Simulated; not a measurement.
The calculation used DFT PBE, scalar-relativistic, plane waves, PAW. Settings: cutoff 420 eV, Γ-centred meshes spaced at most about 0.3 Å⁻¹, and about 0.25 Å⁻¹ or finer for metals (2π included), Gaussian smearing. No spin polarisation.

Temperature and zero-point effects are left out.

Two relaxed structures of Ti3AlB3:

1.

```xyz
14
Lattice="3.0114 0.0000 0.0000 -1.5057 2.6079 0.0000 0.0000 0.0000 21.0177" Properties=species:S:1:pos:R:3 pbc="T T T"
Ti    1.5057    0.8693    9.4087
Ti    0.0000    1.7386   11.6090
Ti    0.0000    0.0000    1.6282
Ti    0.0000    0.0000   19.3894
Ti    0.0000    0.0000   16.2130
Ti    0.0000    0.0000    4.8047
Al    1.5057    0.8693   13.9325
Al    0.0000    1.7386    7.0852
B     1.5057    0.8693   17.7738
B     0.0000    1.7386   17.7610
B     0.0000    1.7386   21.0155
B     1.5057    0.8693    0.0021
B     0.0000    1.7386    3.2439
B     1.5057    0.8693    3.2567
```

2.

```xyz
7
Lattice="3.0872 0.0000 0.0000 -1.5436 2.6736 0.0000 0.0000 0.0000 10.2856" Properties=species:S:1:pos:R:3 pbc="T T T"
Ti    0.0000    1.7824    3.2283
Ti    1.5436    0.8912    5.7414
Ti    0.0000    1.7824    0.0575
Al    0.0000    0.0000    8.0899
B     0.0000    0.0000    4.5540
B     1.5436    0.8912    1.6016
B     0.0000    0.0000    1.5979
```

**Question.** Which would you expect to be lower, and how large is the difference?

**Answer.** Cell 1 is lower, by 139 meV/atom. Cell 1 has space group P-3m1 (No. 164), 11.8 Å³/atom and no gap on its mesh; cell 2 has space group P3m1 (No. 156), 12.1 Å³/atom and no gap. Counting B atoms around Al and Ti (those within 1.25 times the shortest such distance or 1.15 times the sum of covalent radii; a plus sign parts nearer from farther groups; the shortest distance is added where it is long for a bond; a slash parts the counts of unlike sites), cell 1 has Ti 6/12/13 from 6.2 Å, Al 1+3 from 3.8 Å and cell 2 has Ti 3/6/9, Al 2+3 from 3.5 Å. Cell 1 and cell 2 both hold B–B nets. In cell 1, around Ti on its first site lie 3 Ti at 2.80 Å, 3 Al at 2.90 Å and 6 Ti at 3.01 Å; around Al lie 6 Ti at 2.87–2.90 Å and 6 Al at 3.01 Å; B on its first site is surrounded by 3 B at 1.74 Å and 6 Ti at 2.34–2.37 Å; 4 more sites not described. In cell 2, around Ti on its first site lie 3 B at 2.22 Å and 6 B at 2.41–2.42 Å; around Al lie 6 Ti at 2.87–2.95 Å and 6 Al at 3.09 Å; B on its first site is surrounded by 6 Ti at 2.14–2.22 Å; 4 more sites not described. Both come from invented guesses.

Cells relaxed within their symmetry can be saddle points.
